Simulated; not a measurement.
Theory: DFT PBE, scalar-relativistic, plane waves, PAW, and for the lanthanide a 4f-in-core norm-conserving potential. Cutoff 660 eV, Γ-centred meshes of about 0.25 Å⁻¹ or finer for metals and 0.3 Å⁻¹ for insulators (2π included), Gaussian smearing. No spin polarisation.

These are static total energies at zero pressure.

Two forms of LiPr3N2 were relaxed alike.

A. Space group Amm2 (No. 38), orthorhombic, a = 3.619 Å, b = 8.794 Å, c = 7.783 Å. Li has 3 N at 2.19–2.26 Å, 1 Pr at 2.96 Å, 4 Pr at 3.35 Å, 4 Pr at 3.62 Å and 2 Li at 3.62 Å; Pr on a site of symmetry mm2 is surrounded by 2 N at 2.42 Å, 1 N at 2.63 Å, 1 Li at 2.96 Å and 10 Pr at 3.45–3.63 Å; Pr on a site of symmetry m is surrounded by 3 N at 2.52–2.66 Å, 2 Li at 3.35 Å, 7 Pr at 3.45–3.63 Å, 2 Li at 3.62 Å, 1 N at 3.97 Å and 2 Pr at 3.99 Å; around N on its first site lie 1 Li at 2.19 Å and 5 Pr at 2.52–2.63 Å; N on its second site is surrounded by 2 Li at 2.26 Å, 2 Pr at 2.42 Å and 2 Pr at 2.66 Å.

B. Space group P3m1 (No. 156), trigonal, a = 3.887 Å, c = 12.290 Å. Li is surrounded by 4 Pr at 3.33–3.42 Å and 6 Li at 3.89 Å; Pr on its first site has 4 N at 2.39–2.47 Å and 12 Pr at 3.84–3.95 Å; Pr on its second site has 1 N at 2.29 Å, 3 Li at 3.42 Å and 9 Pr at 3.84–3.89 Å; around Pr on its third site lie 3 N at 2.38 Å, 1 Li at 3.33 Å and 9 Pr at 3.89–3.95 Å; around N on its first site lie 4 Pr at 2.38–2.47 Å; 1 more site not described.

Problem. Which would you expect to be lower, and how large is the difference?

Solution. They are level within the accuracy (under 1 meV/atom apart). A has space group Amm2 (No. 38), 20.6 Å³/atom and no gap on its mesh; B has space group P3m1 (No. 156), 26.8 Å³/atom and no gap. Counting N atoms around Li and Pr (those within 1.25 times the shortest such distance or 1.15 times the sum of covalent radii, 1.27 where that leaves under three; a plus sign parts nearer from farther groups; the shortest distance is added where it exceeds 1.18 times the sum of covalent radii; a slash parts the counts of unlike sites), A has Li 3, Pr 3 and B has Li 3+3 from 4.7 Å, Pr 1/3/4. Both come from trial cells of a structure search, whose lowest cell (P-3m1, 23.5 Å³/atom) lies 144 meV/atom below the lower of the two.

For metals, differences of a few meV/atom aren't resolved. The zero gap of Amm2 may come from the functional, which often closes small gaps, or the cell may be a true semimetal. Cells relaxed within their symmetry can be saddle points. Some structure types and database cells were kept out of the candidates from the start, so a known form may be missing.

The lanthanide is trivalent by construction, without f bands, f moments or other valences.

Timing: 3 of the runs behind this (PBE cell relaxation; inputs of 6 atoms) needed 5.4 to 8.2 min of wall time each, on one thread of Intel Xeon Platinum 8175M (Skylake/Cascade Lake). Launch command: `dft run input.yaml --threads 1 --pin off --max-ram 2816MiB --backend cpu --events-out ev --progress --plain --runs-dir out`. The hosts were shared with other jobs. The program was a development build.
